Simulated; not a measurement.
# LaS (rocksalt): other levels of theory at one geometry

The task here is to estimate one member of a computed series from the others.

Computed with an electronic-structure code (DFT at several levels, plane waves, PAW, unless a step's input says otherwise).

2 further runs of the same task are left out: 1 that didn't finish, 1 set aside as unsound or not needed.

**Starting point**

It takes space group Fm-3m (No. 225, cubic). Conventional cell: a = 5.882 Å, b = 5.882 Å, c = 5.882 Å, α = 90.00°, β = 90.00°, γ = 90.00°. Around La (site symmetry m-3m) lie 6 S at 2.94 Å. Around S (site symmetry m-3m) lie 6 La at 2.94 Å.

As a file:

```
La S
1.0
     0.00000    2.94118    2.94118
     2.94118    0.00000    2.94118
     2.94118    2.94118    0.00000
La S
1 1
Cartesian
  2.9412 2.9412 2.9412
  0.0000 0.0000 0.0000
```

This cell comes from an earlier session at PBE: 25.443 Å³/atom at 0.00 GPa, on a 10×10×10 mesh, metallic.

Levels to run: PBE+SOC; r²SCAN; PBEsol; LDA. Hardware: 2 threads of Arm Neoverse N1, shared host.

The first run:

The input, input.yaml:

```yaml
crystal:
  lattice:
    - [0.0, 2.9411816581, 2.9411816581]
    - [2.9411816581, 0.0, 2.9411816581]
    - [2.9411816581, 2.9411816581, 0.0]
  atoms:
    - { symbol: La, position: [0.5, 0.5, 0.5] }
    - { symbol: S, position: [0.0, 0.0, 0.0] }
basis:
  ecutwfc: 420
  ecutrho_ratio: 4
kpoints:
  mp_grid: { grid: [10, 10, 10] }
hamiltonian:
  xc: pbe
scf:
  occupations: { method: gaussian, width: 0.05 }
output:
  forces: true
  stress: true
  eigenvalues: true
  populations: true
  hubbard: { sites: [{ species: La, l: f }] }
  dos: { projected: true, de: 0.02 }
  write_density: true
  write_potential: true
  elf: true
  volumetric_format: npy
magnetization:
  noncollinear: true
  spin_orbit: true
```

On the command line:

```bash
dft run input.yaml --threads 2 --pin off --max-ram 3072MiB --backend cpu --events-out ev --progress --plain --runs-dir out
```

Among the steps run: PBE+SOC; r²SCAN; PBEsol; LDA.

One of the session's tables, all rows but one given; the rest of the session is left out.

```
  level  pressure (GPa)
    PBE             0.0
    LDA            -4.9
 PBEsol            -3.2
PBE+SOC             0.0
 r²SCAN               ?
```

Estimate the missing values for r²SCAN.

**Answer.** pressure (GPa): 0.3. In the column «pressure (GPa)» it is the highest.

The pressure runs from -4.9 GPa (LDA) to 0.3 GPa (r²SCAN); a negative pressure means that level wants a smaller cell, a positive one a larger cell. Total energies of different levels have different zeros and can't be compared.

Wall times with 2 atoms in the input: LDA single point, 2.7 s; PBEsol single point, 2.8 s; r2SCAN single point, 7 s; PBE single point, 13 s; PBE single point with spin-orbit coupling, 19 s. They ran on 2 threads of Arm Neoverse N1. Each time covers all that its run computed. The machines were shared with other jobs. The program was a development build.
